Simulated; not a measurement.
Input and command of a calculation (plane waves; scalar-relativistic PAW potentials unless the input names others):

```yaml
crystal:
  lattice:
    - [3.0713823462, 0.0, 0.0]
    - [-1.5356911731, 2.6598951365, 0.0]
    - [0.0, 0.0, 36.621291569]
  atoms:
    - { symbol: Mo, position: [0.3333333333, 0.6666666667, 0.4993993294] }
    - { symbol: Mo, position: [0.6666666667, 0.3333333333, 0.4290223221] }
    - { symbol: "N", position: [0.0, 0.0, 0.4642108258] }
    - { symbol: Cl, position: [0.6666666667, 0.3333333333, 0.54842957] }
    - { symbol: Cl, position: [0.3333333333, 0.6666666667, 0.3799920815] }
  periodic: [true, true, false]
basis:
  ecutwfc: 420
kpoints:
  mp_grid: { grid: [15, 15, 1] }
hamiltonian:
  xc: pbe
  dispersion: d3bj
scf:
  occupations: { method: gaussian, width: 0.1 }
  initial_density: { chi_scale: 0.1 }
output:
  forces: true
  eigenvalues: true
  stress: true
```

```bash
dft run input.yaml --threads 2 --pin off --max-ram 6144MiB --backend cpu --events-out ev --progress --plain --runs-dir out
```

Abridged log:
```
Basis set: ecut = 420 eV, 5811 PW (Γ), exchange–correlation on 48×48×500 points (8 copies of the dense FFT grid, shifted against one another)
Bands: 29, of which v1, the nominal top of the filled ones, is band 24 counted from 1 (23 counted from 0)
Symmetry: 12 space group operations
k-points: 27 of 225
SCF iter   1: F=—  HF=-12472.936326 eV  |F-HF|=—  |Δ(HF+E_count)|=         —  Δρ=9.30e-2  dr2=2.04e2  ethr=3.10e-3  ⟨swp⟩=19.5  Hψ=7448  notcnv=0
SCF iter   2: F=—  HF=-12480.790013 eV  |F-HF|=—  |Δ(HF+E_count)|=    7.85e0  Δρ=9.84e-2  dr2=1.06e3  ethr=3.10e-3  ⟨swp⟩=20.0  Hψ=7986  notcnv=0  defer=33  recentre
SCF iter   3: F=—  HF=-12460.579778 eV  |F-HF|=—  |Δ(HF+E_count)|=    2.02e1  Δρ=3.02e-2  dr2=1.80e1  ethr=3.10e-3  ⟨swp⟩=14.9  Hψ=6654  notcnv=0  defer=49
SCF iter   4: F=—  HF=-12459.138678 eV  |F-HF|=—  |Δ(HF+E_count)|=    1.44e0  Δρ=1.03e-2  dr2=3.69e0  ethr=3.10e-3  ⟨swp⟩=8.4  Hψ=3013  notcnv=0  defer=34
SCF iter   5: F=—  HF=-12458.925975 eV  |F-HF|=—  |Δ(HF+E_count)|=   2.13e-1  Δρ=5.74e-3  dr2=1.77e0  ethr=3.10e-3  ⟨swp⟩=4.3  Hψ=1687  notcnv=0  defer=21
SCF iter   6: F=—  HF=-12458.399963 eV  |F-HF|=—  |Δ(HF+E_count)|=   5.26e-1  Δρ=2.07e-3  dr2=7.37e-1  ethr=3.10e-3  ⟨swp⟩=2.8  Hψ=1212  notcnv=0  defer=20
SCF iter   7: F=—  HF=-12458.005148 eV  |F-HF|=—  |Δ(HF+E_count)|=   3.95e-1  Δρ=1.23e-3  dr2=2.23e-1  ethr=1.57e-3  ⟨swp⟩=3.0  Hψ=1240  notcnv=0  defer=20
SCF iter   8: F=—  HF=-12457.889122 eV  |F-HF|=—  |Δ(HF+E_count)|=   1.16e-1  Δρ=3.93e-4  dr2=3.68e-2  ethr=4.75e-4  ⟨swp⟩=2.7  Hψ=1254  notcnv=0  defer=20
SCF iter   9: F=—  HF=-12457.870080 eV  |F-HF|=—  |Δ(HF+E_count)|=   1.90e-2  Δρ=1.98e-4  dr2=2.32e-3  ethr=7.84e-5  ⟨swp⟩=2.9  Hψ=1383  notcnv=0  defer=21
SCF iter  10: F=—  HF=-12457.870004 eV  |F-HF|=—  |Δ(HF+E_count)|=   7.64e-5  Δρ=1.16e-4  dr2=7.35e-5  ethr=4.93e-6  ⟨swp⟩=3.3  Hψ=1570  notcnv=0  defer=20
SCF iter  11: F=—  HF=-12457.869959 eV  |F-HF|=—  |Δ(HF+E_count)|=   4.48e-5  Δρ=5.85e-5  dr2=4.10e-5  ethr=1.56e-7  ⟨swp⟩=4.1  Hψ=2044  notcnv=0  defer=20
SCF iter  12: F=—  HF=-12457.869952 eV  |F-HF|=—  |Δ(HF+E_count)|=   7.24e-6  Δρ=1.10e-5  dr2=1.76e-6  ethr=8.73e-8  ⟨swp⟩=3.1  Hψ=1408  notcnv=0  defer=20
SCF iter  13: F=-12457.869952 eV  HF=-12457.869952 eV  |F-HF|=6.28e-8  |Δ(HF+E_count)|=   6.00e-7  Δρ=4.94e-6  dr2=8.75e-8  ethr=2.13e-10  ⟨swp⟩=22.8  Hψ=8558  notcnv=0
SCF 1 converged in 13 iterations: F = -12457.869952 eV  dr2 = 8.75e-8
SCF converged after 13 iterations
Free energy (F): -12457.869952 eV
Harris-Foulkes:  -12457.869952 eV  (|F-HF|=6.28e-8)
Internal energy: -12457.848578 eV  (E = F + TS)
E sigma→0 (E₀):  -12457.859265 eV
Entropy (-TS):   -0.021374 eV (-4.275 meV/atom)
Fermi energy:    -4.299097 eV
  E_disp       = -1.667555  (pairwise vdW)
--- Forces (eV/Å), atoms counted from 1 ---
  atom   1  Mo     0.00000000     0.00000000    -0.00098690
  atom   2  Mo     0.00000000     0.00000000     0.00098690
  atom   3  N      0.00000000     0.00000000     0.00000000
  atom   4  Cl     0.00000000     0.00000000     0.00029386
  atom   5  Cl     0.00000000     0.00000000    -0.00029386
--- 2D stress c σ (N/m, compression-positive) ---
       -7.016619       0.000000       0.000000
        0.000000      -7.016619       0.000000
        0.000000       0.000000       0.000000
  P = ½ c Tr σ = -7.0166 N/m
```

Apart from outputs, empty bands and the relaxation, which only the reference makes, the input differs from a reference run on usual settings in scf.initial_density.chi_scale: not typed → 0.1. The reference, at the same geometry, ended its own course with largest force 0.001 eV/Å, no gap on the mesh. This run converged in 13 SCF iterations with an energy at zero smearing within 0.01 meV/atom of the reference's, largest force 0.001 eV/Å, no gap on the mesh.

Of two timed runs behind this (inputs of 5 atoms), the shorter needed 14 s of wall time and the longer 56 s, on 2 threads (processor not recorded). Among them: PBE+D3(BJ) relaxation, 56 s. The program was a development build.
